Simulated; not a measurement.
These are results of DFT PBE, scalar-relativistic, plane waves, PAW, not measurements. All cells share a 420 eV cutoff and Γ-centred k meshes spaced at most about 0.3 Å⁻¹ (about 0.25 or finer for metals, 2π included). Cells run with spin keep no moment; the others have no spin polarisation.

Each guess is relaxed in cell and atoms at zero pressure, on a coarse mesh first where it starts far from rest and then on a converged one. The steps can't lower the symmetry of the start, but it can rise. Energies are static (0 K, no zero-point motion).

Two unrelaxed guesses for MgSi₄N:

A.

```
Mg Si N
1.0
     3.41599    0.00000    0.00000
    -1.70799    2.95833    0.00000
     0.00000    0.00000    7.42840
Mg Si N
1 4 1
Cartesian
  0.0000 0.0000 3.7142
  0.0000 1.9722 5.4803
  0.0000 1.9722 1.9481
  1.7080 0.9861 5.4803
  1.7080 0.9861 1.9481
  0.0000 0.0000 0.0000
```

B.

```
Mg Si N
1.0
     0.00000    3.51417    3.51417
     3.51417    0.00000    3.51417
     3.51417    3.51417    0.00000
Mg Si N
1 4 1
Direct
  0.00000 0.00000 0.00000
  0.87532 0.37489 0.37489
  0.37489 0.37489 0.37489
  0.37489 0.87532 0.37489
  0.37489 0.37489 0.87532
  0.75000 0.75000 0.75000
```

Question: Which guess leads to the lower structure, and by how much?

Answer: A ends lower, by 188 meV/atom. A: P6/mmm at 12.5 Å³/atom → P6/mmm at 14.5 Å³/atom; B: F-43m at 14.5 Å³/atom → F-43m at 14.6 Å³/atom. The shortest distance is 2.36 Å (Si–Si) in the end of A and 2.48 Å (Si–Si) in the end of B. The end of A holds Si–Si nets (shortest 2.36 Å); the end of B holds Si–Si bonds in all directions (shortest 2.48 Å). End of A. Conventional cell: a = 4.248 Å, c = 5.582 Å. Around Mg lie 2 N at 2.79 Å and 12 Si at 2.93 Å; Si has 4 Si at 2.36–2.45 Å, 3 N at 2.72 Å and 3 Mg at 2.93 Å; N is surrounded by 12 Si at 2.72 Å and 2 Mg at 2.79 Å. End of B. Conventional cell: a = 7.047 Å. Mg is surrounded by 12 Si at 2.92 Å and 4 N at 3.05 Å; around Si lie 6 Si at 2.48–2.50 Å, 3 N at 2.92 Å and 3 Mg at 2.92 Å; N is surrounded by 12 Si at 2.92 Å and 4 Mg at 3.05 Å (long contacts).

Ends held by symmetry can be saddle points. Even the lowest of the cells shown lies +0.73 eV/atom against the elements. Some candidate types were left out of the draw beforehand, so a known form may be missing.
